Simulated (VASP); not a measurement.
# CaS in VASP: work function with PBE+D3(BJ)

Aim: the work function of CaS with PBE+D3(BJ).

Program: VASP 6.6.1. These are calculated values, not measurements. Logs are shortened: lines on timing, memory, paths and dates and some standing lists are left out, and cuts for length are marked.

**1. The slab as given**

The cell holds a slab with vacuum, 12 atoms: a = 3.988 Å, b = 3.988 Å, c = 28.101 Å, α = 90.00°, β = 90.00°, γ = 90.00°.

The cell was built by a generator and needn't be a form met in nature.

**2. Work function, PBE+D3(BJ)**

INCAR reads:

```
SYSTEM = CaS
  ALGO = Fast
  DIPOL = 0.5 0.5 0.500
  EDIFF = 1E-6
  ENCUT = 520
  GGA = PE
  IDIPOL = 3
  ISIF = 2
  ISMEAR = 0
  IVDW = 12
  KPAR = 4
  LASPH = .True.
  LCHARG = .True.
  LDIPOL = .True.
  LREAL = .False.
  LVACPOTAV = .True.
  LVHAR = .True.
  LWAVE = .False.
  NELM = 80
  PREC = Accurate
  SIGMA = 0.03
```

KPOINTS reads:

```
k-points
0
Gamma
  7 7 1
  0 0 0
```

POSCAR reads:

```
CaS                                     
1.0
    3.9884923500      0.0000000000      0.0000000000
    0.0000000000      3.9884923500      0.0000000000
    0.0000000000      0.0000000000     28.1014500000
  Ca              S             
     6     6
Direct
     0.0000000000000000    0.0000000000000000    0.2511331877940509
     0.5000000000000000    0.5000000000000000    0.3487643900522129
     0.0000000000000000    0.0000000000000000    0.4499727524168632
     0.5000000000000000    0.5000000000000000    0.5500272475831368
     0.0000000000000000    0.0000000000000000    0.6512356099477871
     0.5000000000000000    0.5000000000000000    0.7488668122059491
     0.5000000000000000    0.5000000000000000    0.2474460165111336
     0.0000000000000000    0.0000000000000000    0.3497184996960082
     0.5000000000000000    0.5000000000000000    0.4496062518046420
     0.0000000000000000    0.0000000000000000    0.5503937481953579
     0.5000000000000000    0.5000000000000000    0.6502815003039919
     0.0000000000000000    0.0000000000000000    0.7525539834888664
```

Potentials or basis: VASP PAW PBE potentials, release 64 (Ca_sv, S).

Command:

```sh
cat potpaw_PBE.64/Ca_sv/POTCAR potpaw_PBE.64/S/POTCAR > POTCAR
mpirun -np 4 vasp_std > vasp.out
```

OUTCAR:

```text
SYSTEM = CaS
   EDIFF = 1E-6
   ENCUT = 520
   GGA = PE
   ISIF = 2
   ISMEAR = 0
   IVDW = 12
   LASPH = .True.
   LREAL = .False.
   NELM = 80
   PREC = Accurate
 IVDW          = 12

 ion  position               nearest neighbor table
   1  0.000  0.000  0.251-   8 2.77   7 2.82   7 2.82   7 2.82   7 2.82
   2  0.500  0.500  0.349-   8 2.82   8 2.82   8 2.82   8 2.82   9 2.83   7 2.85
   3  0.000  0.000  0.450-   8 2.82   9 2.82   9 2.82   9 2.82   9 2.82  10 2.82
   4  0.500  0.500  0.550-  11 2.82  10 2.82  10 2.82  10 2.82  10 2.82   9 2.82
   5  0.000  0.000  0.651-  11 2.82  11 2.82  11 2.82  11 2.82  10 2.83  12 2.85
   6  0.500  0.500  0.749-  11 2.77  12 2.82  12 2.82  12 2.82  12 2.82
   7  0.500  0.500  0.247-   1 2.82   1 2.82   1 2.82   1 2.82   2 2.85
   8  0.000  0.000  0.350-   1 2.77   3 2.82   2 2.82   2 2.82   2 2.82   2 2.82
   9  0.500  0.500  0.450-   3 2.82   3 2.82   3 2.82   3 2.82   4 2.82   2 2.83
  10  0.000  0.000  0.550-   4 2.82   4 2.82   4 2.82   4 2.82   3 2.82   5 2.83
  11  0.500  0.500  0.650-   6 2.77   4 2.82   5 2.82   5 2.82   5 2.82   5 2.82
  12  0.000  0.000  0.753-   6 2.82   6 2.82   6 2.82   6 2.82   5 2.85

  LATTYP: Found a simple tetragonal cell.
 ALAT       =     3.9884923500
 C/A-ratio  =     7.0456321673

  Lattice vectors:

 A1 = (   3.9884923500,   0.0000000000,   0.0000000000)
 A2 = (   0.0000000000,   3.9884923500,   0.0000000000)
 A3 = (   0.0000000000,   0.0000000000,  28.1014500000)

Analysis of symmetry for initial positions (statically):
=====================================================================
 Subroutine PRICEL returns:
 Original cell was already a primitive cell.

 Routine SETGRP: Setting up the symmetry group for a
 simple tetragonal supercell.

 Subroutine GETGRP returns: Found 16 space group operations
 (whereof  8 operations were pure point group operations)
 out of a pool of 16 trial point group operations.

The static configuration has the point symmetry C_4v.
 The point group associated with its full space group is D_4h.

Analysis of symmetry for dynamics (positions and initial velocities):
=====================================================================
 Subroutine PRICEL returns:
 Original cell was already a primitive cell.

 Routine SETGRP: Setting up the symmetry group for a
 simple tetragonal supercell.

 Subroutine GETGRP returns: Found 16 space group operations
 (whereof  8 operations were pure point group operations)
 out of a pool of 16 trial point group operations.

The dynamic configuration has the point symmetry C_4v.
 The point group associated with its full space group is D_4h.

 Subroutine INISYM returns: Found 16 space group operations
 (whereof  8 operations are pure point group operations),
 and found     1 'primitive' translations

----------------------------------------------------------------------------------------

                                     Primitive cell

  volume of cell :     447.0399

  direct lattice vectors                    reciprocal lattice vectors
     3.988492350  0.000000000  0.000000000     0.250721303  0.000000000  0.000000000
     0.000000000  3.988492350  0.000000000     0.000000000  0.250721303  0.000000000
     0.000000000  0.000000000 28.101450000     0.000000000  0.000000000  0.035585352

  length of vectors
     3.988492350  3.988492350 28.101450000     0.250721303  0.250721303  0.035585352

  position of ions in fractional coordinates (direct lattice)
     0.000000000  0.000000000  0.251133188
     0.500000000  0.500000000  0.348764390
     0.000000000  0.000000000  0.449972752
     0.500000000  0.500000000  0.550027248
     0.000000000  0.000000000  0.651235610
     0.500000000  0.500000000  0.748866812
     0.500000000  0.500000000  0.247446017
     0.000000000  0.000000000  0.349718500
     0.500000000  0.500000000  0.449606252
     0.000000000  0.000000000  0.550393748
     0.500000000  0.500000000  0.650281500
     0.000000000  0.000000000  0.752553983

  ion indices of the primitive-cell ions
   primitive index   ion index
                 1           1
                 2           2
                 3           3
                 4           4
                 5           5
                 6           6
                 7           7
                 8           8
[... 19 lines left out ...]

  Length of vectors
     0.035817329  0.035817329  0.035585352

  Shift w.r.t. Gamma in fractional coordinates (k-lattice)
     0.000000000  0.000000000  0.000000000

 Subroutine IBZKPT returns following result:
 ===========================================

 Found     10 irreducible k-points:

 Following reciprocal coordinates:
            Coordinates               Weight
  0.000000  0.000000  0.000000      1.000000
  0.142857  0.000000  0.000000      4.000000
  0.285714  0.000000  0.000000      4.000000
  0.428571  0.000000  0.000000      4.000000
  0.142857  0.142857  0.000000      4.000000
  0.285714  0.142857  0.000000      8.000000
  0.428571  0.142857  0.000000      8.000000
  0.285714  0.285714  0.000000      4.000000
  0.428571  0.285714  0.000000      8.000000
  0.428571  0.428571  0.000000      4.000000
   k-points           NKPTS =     10   k-points in BZ     NKDIM =     10   number of bands    NBANDS=     57
   number of dos      NEDOS =    301   number of ions     NIONS =     12
   total plane-waves  NPLWV = 189000
   dimension x,y,z NGX =    30 NGY =   30 NGZ =  210
   dimension x,y,z NGXF=    60 NGYF=   60 NGZF=  420
   ions per type =               6   6
   NGX,Y,Z   is equivalent  to a cutoff of  12.50, 12.50, 12.42 a.u.
   NGXF,Y,Z  is equivalent  to a cutoff of  25.01, 25.01, 24.85 a.u.
 SYSTEM =  CaS
   PREC   = accura    normal or accurate (medium, high low for compatibility)
   ISTART =      0    job   : 0-new  1-cont  2-samecut
   ICHARG =      2    charge: 1-file 2-atom 10-const
   ISPIN  =      1    spin polarized calculation?
   LNONCOLLINEAR =      F non collinear calculations
   LSORBIT =      F    spin-orbit coupling
   LASPH  =      T    aspherical Exc in radial PAW
   ENCUT  =  520.0 eV  38.22 Ry    6.18 a.u.   7.42  7.42 52.25*2*pi/ulx,y,z
   NELM   =     80;   NELMIN=  2; NELMDL= -5     # of ELM steps
   EDIFF  = 0.1E-05   stopping-criterion for ELM
   LREAL  =      F    real-space projection
   EDIFFG = 0.1E-04   stopping-criterion for IOM
   NSW    =      0    number of steps for IOM
   IBRION =     -1    ionic relax: 0-MD 1-quasi-New 2-CG
   NFREE  =      0    steps in history (QN), initial steepest desc. (CG)
   ISIF   =      2    stress and relaxation
   ISYM   =      2    0-nonsym 1-usesym 2-fastsym
   POTIM  = 0.5000    time-step for ionic-motion
   TEBEG  =    0.0;   TEEND  =   0.0 temperature during run
   PSTRESS=    0.0 pullay stress
   NELECT =      96.0000    total number of electrons
   NUPDOWN=      -1.0000    fix difference up-down
   EMIN   =  10.00;   EMAX   =-10.00  energy-range for DOS
   EFERMI =   0.00;   METHOD = LEGACY
   ISMEAR =     0;   SIGMA  =   0.03  broadening in eV -4-tet -1-fermi 0-gaus
   EFERMI_NEDOS =   21; number of points for ismear=-14 and -15
   IALGO  =     68    algorithm
   IMIX   =      4    mixing-type and parameters
     AMIX     =   0.40;   BMIX     =  1.00
     AMIX_MAG =   1.60;   BMIX_MAG =  1.00
  volume/ion in A,a.u.               =      37.25       251.40
  Fermi-wavevector in a.u.,A,eV,Ry     =   0.980355  1.852601 13.076491  0.961095
  Thomas-Fermi vector in A             =   2.111278
   LORBIT       =      0    0 simple, 1 ext, 2 COOP (PROOUT), +10 PAW based schemes
   GGA     = PE    functional components
   LHFCALC =     F    Hartree Fock is set to
   AEXX    =    0.0000 exact exchange contribution
   IVDW    =    12    specifies the selected vdW correction
   LEPSILON=     F    determine dielectric tensor
   LRPA    =     F    only Hartree local field effects (RPA)
 non-spin polarized calculation
 RMM-DIIS sequential band-by-band and
 Gauss-broadening in eV      SIGMA  =   0.03
  energy-cutoff  :      520.00
  volume of cell :      447.04
 maximum number of plane-waves:     12113
 NGX is ok and might be reduce to    30
   NGX = 15   NGY = 15   NGZ =105

 dipolmoment           0.000000      0.000000      0.000000 electrons x Angstroem

 number of electron      95.9999992 magnetization

 dipolmoment           0.000000      0.000000     -0.000000 electrons x Angstroem

 Free energy of the ion-electron system (eV)
  ---------------------------------------------------
  ext. energy  EPLUGINS =         0.00000000
  ---------------------------------------------------
  free energy    TOTEN  =       -61.31078934 eV

  energy without entropy =      -61.31078934  energy(sigma->0) =      -61.31078934

 E-fermi :   0.0230     XC(G=0):  -6.1480

 val. band max:       -0.1521251848   @ k =   0.0000   0.0000   0.0000
 cond. band min:       2.2006482299   @ k =   0.0000   0.0000   0.0000
 fundamental gap:      2.3527734147
 Fermi energy:         0.0229654401

 k-point     1 :       0.0000    0.0000    0.0000
  band No.  band energies     occupation
      1     -39.5338      2.00000
      2     -39.5338      2.00000
      3     -39.2583      2.00000
      4     -39.2496      2.00000
      5     -39.2279      2.00000
      6     -39.2277      2.00000
[... 589 lines left out ...]
     56       5.0832      0.00000
     57       5.3713      0.00000

------------------------ aborting loop because EDIFF is reached ----------------------------------------

 Edisp (eV)   -3.58354

 E8    (eV) :    -1.6091

  FORCE on cell =-STRESS in cart. coord.  units (eV):
  Direction    XX          YY          ZZ          XY          YZ          ZX
  --------------------------------------------------------------------------------------
  -------------------------------------------------------------------------------------
  Total      -1.79551    -1.79551    -0.15036     0.00000     0.00000     0.00000
  in kB      -6.43505    -6.43505    -0.53887     0.00000     0.00000     0.00000
  external pressure =       -4.47 kB  Pullay stress =        0.00 kB

 VOLUME and BASIS-vectors are now :
 -----------------------------------------------------------------------------
  energy-cutoff  :      520.00
  volume of cell :      447.04
      direct lattice vectors                 reciprocal lattice vectors
     3.988492350  0.000000000  0.000000000     0.250721303  0.000000000  0.000000000
     0.000000000  3.988492350  0.000000000     0.000000000  0.250721303  0.000000000
     0.000000000  0.000000000 28.101450000     0.000000000  0.000000000  0.035585352

 POSITION                                       TOTAL-FORCE (eV/Angst)
 -----------------------------------------------------------------------------------
      0.00000      0.00000      7.05721        -0.000000     -0.000000      0.002865
      1.99425      1.99425      9.80079        -0.000000     -0.000000      0.000195
      0.00000      0.00000     12.64489        -0.000000      0.000000      0.003753
      1.99425      1.99425     15.45656        -0.000000     -0.000000     -0.003753
      0.00000      0.00000     18.30066        -0.000000      0.000000     -0.000195
      1.99425      1.99425     21.04424        -0.000000      0.000000     -0.002865
      1.99425      1.99425      6.95359        -0.000000      0.000000      0.000021
      0.00000      0.00000      9.82760        -0.000000      0.000000     -0.004043
      1.99425      1.99425     12.63459         0.000000     -0.000000      0.001860
      0.00000      0.00000     15.46686        -0.000000     -0.000000     -0.001860
      1.99425      1.99425     18.27385        -0.000000     -0.000000      0.004043
      0.00000      0.00000     21.14786        -0.000000     -0.000000     -0.000021
 -----------------------------------------------------------------------------------
    total drift:                                0.000000      0.000000      0.000000

  FREE ENERGIE OF THE ION-ELECTRON SYSTEM (eV)
  ---------------------------------------------------
  free  energy   TOTEN  =       -64.8943341875 eV

  energy  without entropy=      -64.8943341875  energy(sigma->0) =      -64.89433419

 vacuum level on the upper side and lower side of the slab         4.694         4.694
```

Run time: 4.2 min. Hardware: 4 MPI ranks of Intel Xeon Platinum 8259CL at 2.50GHz (Skylake/Cascade Lake), shared host; peak memory 0.55 GiB.

What came out:

| Property | Result |
| --- | --- |
| Free energy | -64.8943 eV |
| Largest force | 0.004 eV/Å |
| Band gap on the k mesh | 2.35 eV, direct |
| Dispersion energy per atom | -0.299 eV |
| Ionisation potential of the upper face | 4.85 eV |

Forces in eV/Å, atoms in the order of the input:
```
Ca   0.000  0.000  0.003
Ca   0.000  0.000  0.000
Ca   0.000  0.000  0.004
Ca   0.000  0.000 -0.004
Ca   0.000  0.000  0.000
Ca   0.000  0.000 -0.003
S    0.000  0.000  0.000
S    0.000  0.000 -0.004
S    0.000  0.000  0.002
S    0.000  0.000 -0.002
S    0.000  0.000  0.004
S    0.000  0.000  0.000
```
